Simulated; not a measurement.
**Run, Al2ZnSe3**

Input file of the program:

```yaml
crystal:
  lattice:
    - [0.209952, 5.439732, 0.136552]
    - [5.554027, 0.209952, -0.099897]
    - [2.980925, 2.689605, -5.165228]
  atoms:
    - { symbol: Zn, position: [0.948849, 0.958071, 0.038032] }
    - { symbol: Al, position: [0.742781, 0.254137, 0.459139] }
    - { symbol: Se, position: [0.358788, 0.422001, 0.708641] }
    - { symbol: Se, position: [0.880721, 0.920123, 0.728298] }
    - { symbol: Se, position: [0.204421, 0.656682, 0.233703] }
    - { symbol: Al, position: [0.485716, 0.432737, 0.020484] }
kpoints:
  mp_grid: { grid: [4, 4, 4], shift: [0.0, 0.5, 0.0] }
magnetization:
  spin_polarized: false
scf:
  occupations: { method: cold, width: 0.0183 }
  lower_state_search: "off"
  max_iter: 200
hamiltonian:
  pseudopotentials: { kind: paw }
  xc: r2scan
basis:
  ecutwfc: 500
  fft_grid_basis: typed
output:
  forces: true
  stress: true
  eigenvalues: true
  populations: true
  elf: true
  write_potential: true
  volumetric_format: npy
  dos:
    e_range: [-12, 8]
    de: 0.05
    projected: { site_lists: { Al: [Al], Se: [Se], Zn: [Zn] } }
checkpoint:
  read: saved_state
```

The saved state is an earlier solution for the same cell, perhaps on another mesh. 

Excerpt of what it printed:

```
Free energy (F): -20842.6273 eV
Harris-Foulkes:  -20842.6273 eV  (|F-HF|=7.94e-8)
Internal energy: -20842.6273 eV  (E = F + TS)
E sigma→0 (E₀):  -20842.6273 eV
Fermi energy:    5.6361 eV
--- Per-component energies (eV) ---
  E_band       = -1304.5639
  E_kinetic    = 528.3798
  E_local      = -10890.3271  (includes V_loc(G=0)·N_el)
  E_nonlocal   = -1149.4848
  E_hartree    = 5204.9326
  E_xc         = -489.0509
  E_vxc        = -428.4997  (∫ρ·V_xc dr)
  E_paw        = -8570.4336  (= ΣΔE_a)
  E_vpaw       = 204.6542  (= ΣTr[D̂ρ^β])
  E_aug_tail   = -0.0007  (compensation charges beyond the density's cutoff)
  E_vtau       = 20.8511  (kinetic-family band-sum trace: ∫τ·v_τ [+ j·A + Jᵃ·Aᵃ] dr)
  E_ewald      = -5471.0455
  E_core_change = -5.5971  (= ΣΔE_core)
  E_smearing   =  0.0000  (= −TS)
--- Forces (eV/Å), atoms counted from 1 ---
  atom   1  Zn     1.1849     0.1846     0.3837
  atom   2  Al     1.5417    -1.3880     1.2922
  atom   3  Se     0.0199     0.7225    -0.3823
  atom   4  Se    -2.3416     0.6860    -0.8479
  atom   5  Se    -0.5559    -1.2843    -1.1106
  atom   6  Al     0.1510     1.0792     0.6649
--- Stress (GPa, compression-positive) ---
       -1.6656      -4.3803       1.9945
       -4.3803      -1.4181      -2.6640
        1.9945      -2.6640       0.0455
  P = ⅓ Tr σ = -1.0127 GPa (-10.127 kbar)
--- Löwdin populations: 6 sites ---
  site symbol       q [e]
     0     Zn     10.7744
     1     Al      2.7316
     2     Se     16.4082
     3     Se     16.5259
     4     Se     16.4692
     5     Al      2.7313
  spilling = 0.0054 (of n_electrons = 66.0000)
```

Origin: a cell with a point defect, so it need not be a known compound. Caveats: atoms or cell far from equilibrium.

Time and hardware: the run behind this (6 atoms in its input) took 9 s of wall time on 2 threads (processor not recorded). The program was a development build.
